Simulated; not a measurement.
The cell is Cd₂SO, ordered on the rocksalt lattice (R-3m) with 4 atoms a cell; cell and atoms were relaxed with r2SCAN. Space group R-3m (No. 166), trigonal; conventional cell a = 3.604 Å, c = 17.535 Å, 16.44 Å³ an atom. O has 6 Cd at 2.44 Å; S has 6 Cd at 2.66 Å; Cd has 3 O at 2.44 Å and 3 S at 2.66 Å.

The questions ask for values computed with an electronic-structure code on this geometry. All values are calculated for a non-magnetic cell, which may be hypothetical.

Question: What gap does PBE give, and where are the band edges?

Answer: With PBE the bands overlap by 0.06 eV (counted from 1, band 26 peaks at Γ and band 27 bottoms out at L–Γ (0.80 of the way from L)): no gap.

Question: What does PBE+SOC give for the gap (8×8×8 mesh)?

Answer: With PBE+SOC the bands overlap by 0.05 eV (counted from 1, band 52 peaks at Γ and band 53 bottoms out at L–Γ (0.80 of the way from L)): no gap.

Question: How does the gap change from PBE to r2SCAN (8×8×8)?

Answer: r2SCAN gives no gap: the lowest nominally empty band dips 0.02 eV below the top of the last filled one (its bottom at Γ–T (0.25 of the way from Γ), the top at Γ), so the cell is a metal or semimetal at this level.

Question: What do these levels agree on?

Answer: No level opens a gap, but no hybrid is among them, and semilocal functionals can close a real gap.

Only the levels marked +SOC include spin-orbit coupling.

Cost: 5 timed runs behind this (inputs of 4 atoms) took 5.9 to 44 s of wall time each (median 29 s), on 2 threads of Arm Neoverse V1. Of these: PBE band structure, 5.9 s; r2SCAN single point, 13 s; PBE relaxation, 29 s; r2SCAN relaxation, 44 s. Each time covers all that its run computed. The hosts were shared with other jobs. The program was a development build.
